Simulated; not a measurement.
Put LiBe5Te5 in P3m1 (No. 156): Li on 1b; Be on 1b, 1b, 1c, 1a and 1c; Te on 1b, 1a, 1c, 1b and 1c. The guess for LiBe5Te5 was made by a generator: 4-connected net, two elements alternating, guests in its cages (guest Li).

The calculation used DFT PBE, scalar-relativistic, plane waves, PAW. Cutoff 420 eV, Γ-centred mesh, Gaussian smearing, no spin polarisation.

Formation energies are uncorrected and refer to the elements' standard structures at the same level.

Question: Give the relaxed lattice parameters and positions.

Answer:

Space group P3m1 (No. 156). a = 3.974 Å, b = 3.974 Å, c = 18.194 Å, α = 90.00°, β = 90.00°, γ = 120.00°
```
atom  site  symmetry       x       y       z
  Li    1b       3m.  0.3333  0.6667  0.8007
  Be    1b       3m.  0.3333  0.6667  0.1449
  Be    1b       3m.  0.3333  0.6667  0.5057
  Be    1c       3m.  0.6667  0.3333  0.6873
  Be    1a       3m.  0.0000  0.0000  0.9657
  Be    1c       3m.  0.6667  0.3333  0.3254
  Te    1b       3m.  0.3333  0.6667  0.6447
  Te    1a       3m.  0.0000  0.0000  0.0998
  Te    1c       3m.  0.6667  0.3333  0.9168
  Te    1b       3m.  0.3333  0.6667  0.2802
  Te    1c       3m.  0.6667  0.3333  0.4620
```

Li has 1 Te at 2.84 Å, 3 Be at 3.08 Å and 3 Te at 3.12 Å; Be on its first site is surrounded by 4 Te at 2.44–2.46 Å; Be on its second site has 4 Te at 2.43–2.53 Å; around Te on its first site lie 4 Be at 2.42–2.53 Å and 1 Li at 2.84 Å; 7 more sites not described. Another local minimum with the same sites may exist.

Question: Where does its energy lie, and is it a metal?

Answer: The energy over the elements is −0.25 eV/atom. The gap on the 12×12×2 mesh of the 11-atom cell is 0 eV (a metal). It lies below the elements, which doesn't yet make it stable against other compounds or structures.

The last run used Gaussian smearing of 0.10 eV. Spin–orbit coupling, which can matter for Te, is left out. An odd number of electrons in the primitive cell allows no gap without spin; a larger cell or a magnetic state could open one. The cell is a metal run without spin; a magnetic state may lie lower. The reference form of Te is held partly by dispersion forces, which this level lacks. A structure relaxed within its symmetry needn't be a true minimum.

Wall time of the runs with 11 atoms in the input, where recorded: PBE single point, 16 s; PBE cell relaxation (2 runs), 5.2 to 8.6 min each. They ran on one thread of Intel Xeon at 2.5 GHz (Skylake/Cascade Lake). Launch command: `dft run input.yaml --threads 1 --pin off --max-ram 2560MiB --backend cpu --events-out ev --progress --plain --runs-dir out`. This isn't a like-for-like benchmark. The hosts were shared, so the times are rough. The program was a development build.
